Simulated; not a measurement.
# Notes on Sn$_{4}$Cl$_{7}$

```
Cl Sn
1.0
     7.96306    0.02512    0.09462
     0.02968    9.26941   -0.00554
     0.05379   -0.00266    4.54285
Cl Sn
7 4
Direct
  0.02583 0.83944 0.24107
  0.97133 0.15554 0.76289
  0.51679 0.66627 0.22909
  0.63421 0.07073 0.26436
  0.35154 0.92265 0.76409
  0.14079 0.42227 0.22971
  0.86346 0.57874 0.73867
  0.21814 0.08392 0.26092
  0.76210 0.94008 0.75322
  0.74113 0.43135 0.22660
  0.27656 0.58157 0.76312
```

Method: revPBE, no spin polarisation; PAW, plane waves to 420 eV, 3×2×4 (shifted by 0.5, 0.5, 0.5 steps) mesh, fermi-dirac occupations (width 0.1 eV), atoms fixed. The cell carries a charge of +1 e on a uniform background.

(1) What do density and ELF say about some of the short contacts?

(2) Give the Bader charges.

(3) Which atom feels the largest force, and which way?

(4) Metal or insulator? Give the gap.

(5) Which orbitals make up the band edges?

Origin: a cell with a point defect, so it need not be a known compound. Caveats: an odd or shifted mesh can miss the band edges, so this level's true gap may be smaller; no spin-orbit coupling, which can shift this gap by tenths of an eV; charged cell with a uniform background; forces of this functional can be a tenth off on these datasets.

Answers

(1) Cl–Sn at 2.61 Å: least valence density 0.35 e/Å³ and ELF 0.29 there. Both are smooth PAW fields, read partly inside the augmentation spheres.

(2) Bader charges in e: Sn +1.33 to +1.38, Cl -0.65 to -0.59. In the mean Sn gives up most and Cl takes most.

(3) The largest is on Sn8: 1.10 eV/Å, components (-0.17, -1.09, -0.03). It makes 25° with the line to a nearest neighbour, Cl1 at 2.75 Å, pointing towards it.

(4) The gap on the k mesh is 2.01 eV; the mesh may miss the band edges, so the true gap of this level can be smaller.

(5) Within 0.7 eV of the edges, the states project mainly on Cl p (70 %) and Sn s (24 %) below the gap and on Sn p (82 %) and Cl p (13 %) above it.

The run behind this (11 atoms in its input) took 33 s on 2 threads (processor not recorded). The program was a development build.
